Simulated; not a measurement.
A relaxation computed with an electronic-structure code, from input to last step.

```yaml
crystal:
  lattice:
    - [-5.79963336, 3.86642224, 1.93321112]
    - [5.79963336, 3.86642224, -1.93321112]
    - [-1.93321112, -3.86642224, -5.79963336]
  atoms:
    - { symbol: Ni, position: [0.0591614723, 0.3568530801, 0.9051335953], spin: 2.0 }
    - { symbol: Ni, position: [0.5490133124, 0.8469696529, 0.9010474287], spin: 2.0 }
    - { symbol: Ni, position: [0.1512845978, 0.0474978666, 0.6979386348], spin: 2.0 }
    - { symbol: Ni, position: [0.1995920458, 0.4030848196, 0.6030682233], spin: 2.0 }
    - { symbol: Ni, position: [0.5978469968, 0.2046202219, 0.803130516], spin: 2.0 }
    - { symbol: Ni, position: [0.3480933222, 0.4515029023, 0.3043216595], spin: 2.0 }
    - { symbol: Ni, position: [0.0016828106, 0.0037658191, 0.0004925768], spin: 2.0 }
    - { symbol: Ni, position: [0.7506803063, 0.2521827418, 0.5031331805], spin: 2.0 }
    - { symbol: Ni, position: [0.8015588845, 0.6023760616, 0.4009211799], spin: 2.0 }
    - { symbol: Ni, position: [0.9491872299, 0.6491070641, 0.1014498554], spin: 2.0 }
    - { symbol: Au, position: [0.0987177941, 0.6993522089, 0.7977307525] }
    - { symbol: Au, position: [0.2521591576, 0.7542091212, 0.5010449204] }
    - { symbol: Au, position: [0.6475014223, 0.5523744855, 0.701334648] }
    - { symbol: Au, position: [0.7021941185, 0.9004836729, 0.5999753333] }
    - { symbol: Au, position: [0.2995600329, 0.1029793636, 0.4047137484] }
    - { symbol: Au, position: [0.3965581838, 0.7931770534, 0.1935435685] }
    - { symbol: Au, position: [0.8458089686, 0.9466009159, 0.3015611017] }
    - { symbol: Au, position: [0.4510240758, 0.14711051, 0.0975770986] }
    - { symbol: Au, position: [0.4980592099, 0.5009582212, 0.0006987548] }
    - { symbol: Au, position: [0.897289957, 0.2974065768, 0.1971255892] }
  symmetry: { detect: false }
basis:
  ecutwfc: 420
kpoints:
  mp_grid: { grid: [2, 2, 2], shift: [0.5, 0.5, 0.5] }
hamiltonian:
  xc: pbesol
scf:
  occupations: { method: gaussian, width: 0.1 }
  lower_state_search: "off"
output:
  forces: true
  stress: true
  eigenvalues: true
  populations: true
magnetization:
  spin_polarized: true
relax:
  adjacent_minimum: "off"
  f_tol: 0.04
  max_steps: 50
  cell: { stress_tol: 0.3 }
```

```bash
dft run input.yaml --threads 4 --pin off --max-ram 9216MiB --backend cpu --events-out ev --progress --plain --runs-dir out
```

These are results of DFT PBEsol, scalar-relativistic, plane waves, PAW, not measurements.

Of 7 frames 7 are shown, positions in Å and forces in eV/Å; the SCF threshold varies from step to step. Steps run on the plane waves of an earlier cell, with a Pulay correction in the pressure. The basis is chosen afresh for the last frame, the zero of the energies, and at times for earlier ones too; energy and pressure can step there, also at an unchanged geometry. Where two frames share a geometry here, they differ by under 2 meV/atom and 0.3 GPa.

```xyz
20
Lattice="-5.7996 3.8664 1.9332 5.7996 3.8664 -1.9332 -1.9332 -3.8664 -5.7996" Properties=species:S:1:pos:R:3:forces:R:3 pbc="T T T" step=1 free_energy_over_end_meV_per_atom=48.10 pressure_GPa=-7.61
Ni   -0.0233   -1.8911   -5.8249    0.1103   -0.5819    0.4005
Ni   -0.0139    1.9136   -5.8018    0.0849    0.3848    0.2921
Ni   -1.9512   -1.9299   -3.8471    0.3588   -0.0248   -0.3982
Ni    0.0143   -0.0015   -3.8910    0.0092   -0.2554   -0.0342
Ni   -3.8332   -0.0026   -3.8977   -0.3391    0.2793    0.0652
Ni    0.0114    1.9149   -1.9649   -0.0520   -0.2342    0.3855
Ni    0.0111    0.0192   -0.0069    0.2094    0.1579   -0.0001
Ni   -3.8638    1.9322   -1.9543   -0.1944    0.1873   -0.4125
Ni   -1.9303    3.8781   -1.9401   -0.1279   -0.1116    0.0299
Ni   -1.9365    5.7874   -0.0083   -0.0040   -0.1767    0.2804
Au    1.9413    0.0013   -5.7877    0.1431   -0.6614    0.5441
Au    1.9431    1.9538   -3.8764   -0.1389   -0.6864   -0.3273
Au   -1.9075    1.9276   -3.8836   -0.2624    0.1304    0.0191
Au   -0.0099    3.8769   -3.8630   -0.3533    0.4698   -1.3470
Au   -1.9225   -0.0084   -1.9672    0.5408    0.1761   -0.1205
Au    1.9261    3.8517   -1.8892    0.3571   -0.5378   -0.1535
Au    0.0016    5.7643   -1.9438   -0.5499    1.1063   -0.0184
Au   -1.9512    1.9354    0.0216    0.7835    0.4105   -0.3276
Au    0.0155    3.8599   -0.0097   -0.4159   -0.6964    0.7601
Au   -3.8602    3.8570    0.0164   -0.1593    0.6641    0.3624
20
Lattice="-5.6211 3.8425 1.8705 5.6234 3.8385 -1.8553 -1.8766 -3.8524 -5.6004" Properties=species:S:1:pos:R:3:forces:R:3 pbc="T T T" step=2 free_energy_over_end_meV_per_atom=14.41 pressure_GPa=5.31
Ni   -0.0102   -1.9501   -5.5747    0.0687    0.1825    0.0102
Ni   -0.0075    1.9058   -5.5910    0.0078    0.0072   -0.0880
Ni   -1.8702   -1.9322   -3.7507    0.2248   -0.1466   -0.0590
Ni    0.0104   -0.0306   -3.7487    0.0597   -0.1040   -0.1500
Ni   -3.7534    0.0108   -3.7262   -0.1230    0.1783    0.0183
Ni    0.0091    1.9022   -1.8717    0.0819    0.0683    0.1081
Ni    0.0053    0.0333   -0.0096   -0.0977    0.1427   -0.0267
Ni   -3.7586    1.9357   -1.8826   -0.2095   -0.1063    0.0263
Ni   -1.8590    3.8429   -1.8610    0.1485    0.0052    0.0460
Ni   -1.8722    5.7244    0.0332   -0.0468   -0.1127    0.0780
Au    1.8972   -0.0874   -5.5478   -0.3614    0.1657   -0.2575
Au    1.8711    1.8533   -3.7809   -0.0432    0.5974   -0.1327
Au   -1.8702    1.9204   -3.7362    0.4366   -0.1307   -0.0972
Au   -0.0390    3.8966   -3.8521    0.2357    0.0029    0.3948
Au   -1.8289    0.0077   -1.9065   -0.4911    0.2187   -0.0526
Au    1.8930    3.7688   -1.8414   -0.4801    0.2475   -0.0397
Au   -0.0442    5.8252   -1.8567    0.5590   -1.0582    0.1376
Au   -1.8209    1.9651   -0.0043   -0.8380   -0.6330    0.0875
Au   -0.0076    3.7743    0.0708    0.6915    0.7084   -0.2687
Au   -3.7533    3.9069    0.0600    0.1765   -0.2335    0.2651
20
Lattice="-5.6641 3.8987 1.8823 5.6607 3.8885 -1.8719 -1.8853 -3.9006 -5.6351" Properties=species:S:1:pos:R:3:forces:R:3 pbc="T T T" step=3 free_energy_over_end_meV_per_atom=2.70 pressure_GPa=-0.75
Ni   -0.0060   -1.9563   -5.6185    0.0379   -0.0587    0.1073
Ni   -0.0057    1.9478   -5.6276    0.0274    0.0284   -0.0230
Ni   -1.8670   -1.9623   -3.7778    0.1395   -0.0493   -0.1367
Ni    0.0232   -0.0358   -3.7760    0.0327   -0.1142    0.0297
Ni   -3.7753    0.0304   -3.7593   -0.0920    0.1397   -0.0005
Ni    0.0116    1.9234   -1.8697    0.0216   -0.0071    0.1366
Ni   -0.0013    0.0418   -0.0112   -0.0323    0.0875   -0.0108
Ni   -3.7977    1.9613   -1.9049   -0.1005    0.0090   -0.0929
Ni   -1.8739    3.8946   -1.8700    0.0066   -0.0160    0.0354
Ni   -1.8933    5.8014    0.0327   -0.0422   -0.0447    0.0617
Au    1.8954   -0.0782   -5.5978    0.0023   -0.0283    0.0097
Au    1.8841    1.9093   -3.8150    0.0116    0.0231   -0.0547
Au   -1.8570    1.9527   -3.7655    0.0523    0.0598    0.0239
Au   -0.0307    3.9517   -3.8581   -0.0054    0.0981   -0.1155
Au   -1.8548    0.0092   -1.9282    0.0280   -0.0538   -0.0327
Au    1.8767    3.8263   -1.8616   -0.0253   -0.0067   -0.0545
Au   -0.0255    5.8601   -1.8623   -0.0129   -0.0486    0.0508
Au   -1.8771    1.9700    0.0031   -0.0461   -0.0170   -0.0045
Au    0.0110    3.8480    0.0628   -0.0238   -0.0228    0.0478
Au   -3.7779    3.9528    0.0691    0.0206    0.0216    0.0230
20
Lattice="-5.6723 3.9421 1.8526 5.6610 3.9223 -1.8467 -1.8834 -3.9338 -5.5525" Properties=species:S:1:pos:R:3:forces:R:3 pbc="T T T" step=4 free_energy_over_end_meV_per_atom=0.56 pressure_GPa=-0.05
Ni    0.0031   -1.9660   -5.5316    0.0113   -0.0109    0.0103
Ni   -0.0068    1.9625   -5.5519    0.0074    0.0124   -0.0028
Ni   -1.8390   -2.0022   -3.7487    0.0052    0.0016   -0.0189
Ni    0.0399   -0.0545   -3.7192   -0.0088   -0.0064   -0.0036
Ni   -3.7910    0.0845   -3.7060   -0.0328   -0.0004   -0.0053
Ni    0.0285    1.9345   -1.8154   -0.0115    0.0086    0.0217
Ni   -0.0167    0.0698   -0.0173    0.0215   -0.0085   -0.0094
Ni   -3.8255    1.9778   -1.8949   -0.0084    0.0084   -0.0106
Ni   -1.8760    3.9469   -1.8350   -0.0076   -0.0054    0.0069
Ni   -1.9208    5.8490    0.0468    0.0074    0.0118   -0.0020
Au    1.9093   -0.0825   -5.5236   -0.0171    0.0117    0.0070
Au    1.8875    1.9380   -3.7803    0.0053   -0.0089    0.0107
Au   -1.8432    1.9921   -3.6982    0.0054   -0.0148   -0.0015
Au   -0.0369    3.9936   -3.8198    0.0016   -0.0012    0.0073
Au   -1.8486   -0.0049   -1.9174   -0.0054    0.0141   -0.0022
Au    1.8663    3.8682   -1.8440    0.0061   -0.0102   -0.0043
Au   -0.0376    5.9100   -1.8153   -0.0031   -0.0097   -0.0084
Au   -1.8994    1.9965   -0.0052    0.0039   -0.0086   -0.0058
Au   -0.0012    3.8792    0.0836    0.0121    0.0065    0.0021
Au   -3.7914    3.9900    0.0592    0.0074    0.0099    0.0088
20
Lattice="-5.7913 3.9696 1.8012 5.7697 3.9343 -1.7956 -1.9196 -3.9507 -5.4087" Properties=species:S:1:pos:R:3:forces:R:3 pbc="T T T" step=5 free_energy_over_end_meV_per_atom=-0.12 pressure_GPa=0.15
Ni    0.0064   -1.9650   -5.3781   -0.0054   -0.0063   -0.0130
Ni   -0.0132    1.9517   -5.3995    0.0012   -0.0015   -0.0108
Ni   -1.8663   -2.0434   -3.6562    0.0018   -0.0148    0.0054
Ni    0.0416   -0.0280   -3.6269   -0.0014   -0.0129    0.0028
Ni   -3.8760    0.1114   -3.6074   -0.0019   -0.0010   -0.0123
Ni    0.0385    1.9278   -1.7705    0.0001    0.0146   -0.0059
Ni   -0.0140    0.0884   -0.0215   -0.0103   -0.0017    0.0139
Ni   -3.9187    1.9778   -1.8496    0.0035    0.0014    0.0192
Ni   -1.9228    4.0014   -1.7850    0.0011    0.0025    0.0013
Ni   -1.9783    5.8694    0.0410    0.0025   -0.0001   -0.0125
Au    1.9482   -0.0980   -5.3833    0.0080    0.0066    0.0003
Au    1.9254    1.9581   -3.6913    0.0022   -0.0006    0.0224
Au   -1.8971    2.0204   -3.5986    0.0111    0.0042   -0.0038
Au   -0.0487    3.9929   -3.7179    0.0057   -0.0028    0.0095
Au   -1.8818   -0.0233   -1.8756   -0.0013    0.0012    0.0127
Au    1.8973    3.9063   -1.7927    0.0049   -0.0019   -0.0044
Au   -0.0420    5.9513   -1.7640   -0.0062    0.0048   -0.0044
Au   -1.9405    2.0198   -0.0109   -0.0176    0.0050   -0.0033
Au   -0.0117    3.8827    0.0906    0.0009    0.0080   -0.0030
Au   -3.8689    4.0036    0.0583    0.0007   -0.0047   -0.0140
20
Lattice="-5.8311 3.9750 1.7852 5.8062 3.9342 -1.7784 -1.9353 -3.9535 -5.3736" Properties=species:S:1:pos:R:3:forces:R:3 pbc="T T T" step=6 free_energy_over_end_meV_per_atom=-0.30 pressure_GPa=0.06
Ni    0.0023   -1.9669   -5.3428    0.0031    0.0087    0.0047
Ni   -0.0178    1.9468   -5.3607    0.0003   -0.0039   -0.0004
Ni   -1.8794   -2.0561   -3.6311    0.0105   -0.0176   -0.0047
Ni    0.0387   -0.0260   -3.6046    0.0013   -0.0007    0.0049
Ni   -3.9063    0.1186   -3.5871    0.0016    0.0105   -0.0045
Ni    0.0390    1.9269   -1.7607   -0.0039   -0.0101   -0.0015
Ni   -0.0141    0.0946   -0.0190   -0.0044    0.0160    0.0023
Ni   -3.9490    1.9768   -1.8365   -0.0025   -0.0033    0.0033
Ni   -1.9390    4.0139   -1.7733    0.0012    0.0097   -0.0004
Ni   -1.9966    5.8700    0.0368   -0.0056   -0.0120    0.0002
Au    1.9586   -0.1037   -5.3459   -0.0020   -0.0076   -0.0045
Au    1.9349    1.9618   -3.6656   -0.0066    0.0031    0.0022
Au   -1.9150    2.0272   -3.5747    0.0020    0.0018   -0.0001
Au   -0.0516    3.9900   -3.6900    0.0050   -0.0020    0.0088
Au   -1.8948   -0.0278   -1.8642   -0.0013    0.0011    0.0005
Au    1.9086    3.9137   -1.7762    0.0011    0.0038   -0.0021
Au   -0.0457    5.9591   -1.7494    0.0088    0.0042    0.0027
Au   -1.9557    2.0268   -0.0126   -0.0065    0.0056   -0.0025
Au   -0.0141    3.8809    0.0930   -0.0011   -0.0058   -0.0038
Au   -3.8975    4.0037    0.0545   -0.0012   -0.0015   -0.0050
20
Lattice="-5.8311 3.9750 1.7852 5.8062 3.9342 -1.7784 -1.9353 -3.9535 -5.3736" Properties=species:S:1:pos:R:3:forces:R:3 pbc="T T T" step=7 free_energy_over_end_meV_per_atom=0.00 pressure_GPa=0.07
Ni    0.0023   -1.9669   -5.3428    0.0031    0.0086    0.0047
Ni   -0.0178    1.9468   -5.3607    0.0003   -0.0039   -0.0004
Ni   -1.8794   -2.0561   -3.6311    0.0105   -0.0175   -0.0046
Ni    0.0387   -0.0260   -3.6046    0.0013   -0.0007    0.0049
Ni   -3.9063    0.1186   -3.5871    0.0016    0.0105   -0.0045
Ni    0.0390    1.9269   -1.7607   -0.0039   -0.0100   -0.0014
Ni   -0.0141    0.0946   -0.0190   -0.0044    0.0159    0.0022
Ni   -3.9490    1.9768   -1.8365   -0.0025   -0.0033    0.0032
Ni   -1.9390    4.0139   -1.7733    0.0012    0.0097   -0.0004
Ni   -1.9966    5.8700    0.0368   -0.0055   -0.0119    0.0002
Au    1.9586   -0.1037   -5.3459   -0.0019   -0.0077   -0.0044
Au    1.9349    1.9618   -3.6656   -0.0066    0.0032    0.0020
Au   -1.9150    2.0272   -3.5747    0.0020    0.0019    0.0000
Au   -0.0516    3.9900   -3.6900    0.0049   -0.0022    0.0086
Au   -1.8948   -0.0278   -1.8642   -0.0012    0.0010    0.0004
Au    1.9086    3.9137   -1.7762    0.0011    0.0039   -0.0019
Au   -0.0457    5.9591   -1.7494    0.0088    0.0043    0.0028
Au   -1.9557    2.0268   -0.0126   -0.0064    0.0057   -0.0025
Au   -0.0141    3.8809    0.0930   -0.0012   -0.0059   -0.0037
Au   -3.8975    4.0037    0.0545   -0.0012   -0.0017   -0.0050
```

The run took 6.5 min on 4 threads of AMD EPYC 9R45 96-Core Processor (Zen 5), on a shared host, peak memory 2.8 GiB.

The state reached may not be the lowest one. The k mesh is coarse. Spin-orbit coupling is left out, which matters for the bands of heavy elements.